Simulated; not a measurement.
input.yaml

```yaml
crystal:
  lattice:
    - [2.9105243807, 0.0, 0.0]
    - [-1.4552621903, 2.520588052, 0.0]
    - [0.0, 0.0, 10.9265706666]
  atoms:
    - { symbol: Nd, position: [0.0, 1.0, 1.0], spin: 3.342 }
    - { symbol: Nd, position: [0.0, 0.0, 0.5], spin: 3.342 }
    - { symbol: Nd, position: [0.3333333333, 0.6666666667, 0.75], spin: -3.295 }
    - { symbol: Nd, position: [0.6666666667, 0.3333333333, 0.25], spin: -3.295 }
hamiltonian:
  xc: lda
  pseudopotentials:
    kind: paw
    paw:
      Nd: "pseudopotentials/Nd.paw"
basis:
  ecutwfc: 420
  fft_grid_basis: typed
kpoints:
  mp_grid: { grid: [16, 16, 4], shift: [0, 0, 0] }
magnetization:
  spin_polarized: true
scf:
  occupations: { method: fermi_dirac, width: 0.05 }
output:
  stress: true
```

Output

```
Warning: the record states the generating functional pbe (its physics header spells it `PBE`), which answers neither for hamiltonian.xc's functional nor for the lda family's — results may be inconsistent (PPs are generated against a specific XC)
band count auto-derived: 59 (N_el = 56.0; filled up to band 28; 42 by the electrons, moments and atoms)
Engine: dft, x86_64-unknown-linux-gnu
Pseudopotentials: kind: paw
Pseudopotential: Nd, paw, valence charge 14, recommended cutoff 420 eV (normal) 
Functional definition: SPW92
  exchange = slater_x
  correlation = pw_c
Crystal: 4 atoms, lattice volume = 80.160 Å³
Basis set: ecut = 420 eV, 1561 PW (Γ)
Bands: 59, of which v1, the nominal top of the filled ones, is band 28 counted from 1 (27 counted from 0)
Symmetry: 24 space group operations
Space group: P63/mmc (ITA 194), of the structure as read, at distance tolerance 4.3e-5 Å
Magnetic group: BNS 194.263 (UNI 1493), of the structure as read, at distance tolerance 4.3e-5 Å
k-points: 90 of 1024
Non-local potential: Nd, projectors of the file, l = 0: 3, l = 1: 2, l = 2: 2, l = 3: 3
PAW form: soft (Blöchl's): semilocal exchange-correlation on the pseudo side does not see the compensation charge
PAW frozen core: Nd, regenerated for the run's functional, and the local potential with it (the file was generated under x = pbe(κ = 0.804, μ = 0.2195149727645171), c = pbe(β = 0.06672455060314922))
PAW one-centre angular grid: Nd, 590 points (default); XC on 64 Gauss nodes
Initial density: superposition of atomic densities (chi_scale 0.1, normalization cell)
Starting moments: Σ|m| = 13.274 μB on 4 of 4 sites
Initial wavefunctions: pseudopotential atomic-orbital guess
Functional: x = slater, c = lda
SCF iter   1: F=—  HF=-28576.000398 eV  |F-HF|=—  |Δ(HF+E_count)|=         —  Δρ=7.51e-2 (↑7.17e-2 ↓7.51e-2)  dr2=6.09e0  dr2_m=2.46e0  M=0.214 μB ∫|m|=10.969 μB  β_m=0.30  ethr=3.10e-3  ⟨swp⟩=5.0  Hψ=37567  notcnv=0  defer=395
Mixer restart at iter 1: flushing history
spin=Collinear: Kerker preconditioning applied to the charge; magnetization (m = ρ↑ − ρ↓) channel mixes plain (no charge-response kernel on spin).
SCF iter   2: F=—  HF=-28574.642824 eV  |F-HF|=—  |Δ(HF+E_count)|=    1.36e0  Δρ=4.42e-2 (↑4.31e-2 ↓4.42e-2)  dr2=1.70e0  dr2_m=1.00e0  M=0.171 μB ∫|m|=11.667 μB  β_m=0.43  ethr=3.10e-3  ⟨swp⟩=4.0  Hψ=22825  notcnv=0  defer=2263
SCF iter   3: F=—  HF=-28574.317409 eV  |F-HF|=—  |Δ(HF+E_count)|=   3.25e-1  Δρ=1.91e-2 (↑1.91e-2 ↓1.91e-2)  dr2=6.14e-2  dr2_m=2.52e-1  M=0.162 μB ∫|m|=12.348 μB  β_m=0.72  ethr=3.03e-3  ⟨swp⟩=3.2  Hψ=18687  notcnv=0  defer=2271
SCF iter   4: F=—  HF=-28574.721064 eV  |F-HF|=—  |Δ(HF+E_count)|=   4.04e-1  Δρ=1.14e-2 (↑1.11e-2 ↓1.14e-2)  dr2=9.24e-2  dr2_m=6.28e-2  M=0.181 μB ∫|m|=12.862 μB  β_m=0.86  ethr=1.10e-4  ⟨swp⟩=3.3  Hψ=22513  notcnv=0  defer=2424
SCF iter   5: F=—  HF=-28575.058299 eV  |F-HF|=—  |Δ(HF+E_count)|=   3.37e-1  Δρ=4.98e-3 (↑4.98e-3 ↓4.45e-3)  dr2=3.23e-2  dr2_m=7.70e-3  M=0.216 μB ∫|m|=13.246 μB  β_m=0.93  ethr=1.10e-4  ⟨swp⟩=3.0  Hψ=20793  notcnv=0  defer=2424
SCF iter   6: F=—  HF=-28575.100162 eV  |F-HF|=—  |Δ(HF+E_count)|=   4.19e-2  Δρ=1.59e-3 (↑9.32e-4 ↓1.59e-3)  dr2=2.03e-3  dr2_m=7.26e-4  M=0.223 μB ∫|m|=13.321 μB  β_m=0.92  ethr=5.76e-5  ⟨swp⟩=2.7  Hψ=20455  notcnv=0  defer=2615
SCF iter   7: F=—  HF=-28575.107473 eV  |F-HF|=—  |Δ(HF+E_count)|=   7.31e-3  Δρ=8.30e-4 (↑8.30e-4 ↓2.31e-4)  dr2=5.24e-4  dr2_m=1.70e-4  M=0.240 μB ∫|m|=13.382 μB  β_m=0.76  ethr=3.63e-6  ⟨swp⟩=2.0  Hψ=18554  notcnv=0  defer=2668
SCF iter   8: F=—  HF=-28575.108083 eV  |F-HF|=—  |Δ(HF+E_count)|=   6.10e-4  Δρ=2.18e-4 (↑2.09e-4 ↓2.18e-4)  dr2=4.07e-5  dr2_m=2.47e-5  M=0.237 μB ∫|m|=13.398 μB  β_m=0.88  ethr=9.35e-7  ⟨swp⟩=2.0  Hψ=17767  notcnv=0  defer=2680
SCF iter   9: F=—  HF=-28575.108199 eV  |F-HF|=—  |Δ(HF+E_count)|=   1.16e-4  Δρ=2.60e-5 (↑2.29e-5 ↓2.60e-5)  dr2=1.40e-6  dr2_m=1.70e-7  M=0.240 μB ∫|m|=13.409 μB  β_m=0.94  ethr=7.26e-8  ⟨swp⟩=2.0  Hψ=16838  notcnv=0  defer=2684
SCF iter  10: F=—  HF=-28575.108198 eV  |F-HF|=—  |Δ(HF+E_count)|=   7.91e-7  Δρ=3.39e-5 (↑1.28e-5 ↓3.39e-5)  dr2=8.03e-7  dr2_m=2.84e-7  M=0.241 μB ∫|m|=13.410 μB  β_m=0.97  ethr=2.51e-9  ⟨swp⟩=2.0  Hψ=15485  notcnv=0  defer=2684
SCF iter  11: F=—  HF=-28575.108201 eV  |F-HF|=—  |Δ(HF+E_count)|=   2.39e-6  Δρ=8.20e-6 (↑8.20e-6 ↓2.45e-6)  dr2=7.10e-8  dr2_m=1.42e-8  M=0.241 μB ∫|m|=13.409 μB  β_m=0.98  ethr=1.43e-9  ⟨swp⟩=2.0  Hψ=16795  notcnv=0  defer=2680
SCF iter  12: F=—  HF=-28575.108201 eV  |F-HF|=—  |Δ(HF+E_count)|=   5.68e-8  Δρ=1.68e-6 (↑1.68e-6 ↓4.11e-7)  dr2=2.54e-9  dr2_m=5.28e-10  M=0.241 μB ∫|m|=13.409 μB  β_m=0.99  ethr=1.27e-10  ⟨swp⟩=2.0  Hψ=15970  notcnv=0  defer=2680
SCF iter  13: F=-28575.108201 eV  HF=-28575.108201 eV  |F-HF|=4.09e-8  |Δ(HF+E_count)|=   8.13e-9  Δρ=6.27e-6 (↑6.27e-6 ↓7.10e-7)  dr2=4.02e-8  dr2_m=7.09e-9  M=0.241 μB ∫|m|=13.409 μB  ethr=4.53e-12  ⟨swp⟩=1.8  Hψ=27999  notcnv=0
SCF 1 converged in 13 iterations: F = -28575.108201 eV  dr2 = 4.02e-8
SCF converged after 13 iterations
Magnetization: 0.2408 μB (28.1204 up, 27.8796 down)
Absolute magnetization: 13.4092 μB (∫|ρ↑−ρ↓|, with the PAW one-centre terms)
Spin contamination: 5.9749 ħ² per cell (⟨S²⟩ above its minimum at these occupations)
Per-site moments (μB) at R_I (Å): [(3.1824398305271484, 1.2005913070339462), (3.1824398305271506, 1.2005913070339462), (-3.095409230045436, 1.2005913070339462), (-3.0954092300454352, 1.2005913070339462)]
Free energy (F): -28575.108201 eV
Harris-Foulkes:  -28575.108201 eV  (|F-HF|=4.09e-8)
Internal energy: -28574.957506 eV  (E = F + TS)
E sigma→0 (E₀):  -28575.032853 eV
Entropy (-TS):   -0.150695 eV (-37.674 meV/atom)
Fermi energy:    21.076351 eV
--- Per-component energies (eV) ---
  E_band       = 440.162836
  E_kinetic    = 1499.721432
  E_local      = -1683.255883  (includes V_loc(G=0)·N_el)
  E_nonlocal   = 200.840772
  E_hartree    = 770.604135
  E_xc         = -912.760131
  E_vxc        = -997.316671  (∫ρ·V_xc dr)
  E_paw        = -22469.702753  (= ΣΔE_a)
  E_vpaw       = -121.029531  (= ΣTr[D̂ρ^β])
  E_aug_tail   = 0.000000  (compensation charges beyond the density's cutoff)
  E_ewald      = -5983.250716
  E_core_change = 2.845638  (= ΣΔE_core)
  E_smearing   = -0.150695  (= −TS)
  E_closure    = -0.000000  (closes the sum)
  Σ components = -28575.108201   (vs F -28575.108201, Δ=0.00e0)
--- Stress (GPa, compression-positive) ---
        4.909432       0.000000       0.000000
        0.000000       4.909432       0.000000
        0.000000       0.000000       5.712041
  P = ⅓ Tr σ = 5.1770 GPa (51.770 kbar)
```

With an open f shell the SCF can settle in more than one state.

The run behind this (4 atoms in its input) took 21 s of wall time on 4 threads (processor not recorded). The program was a development build.
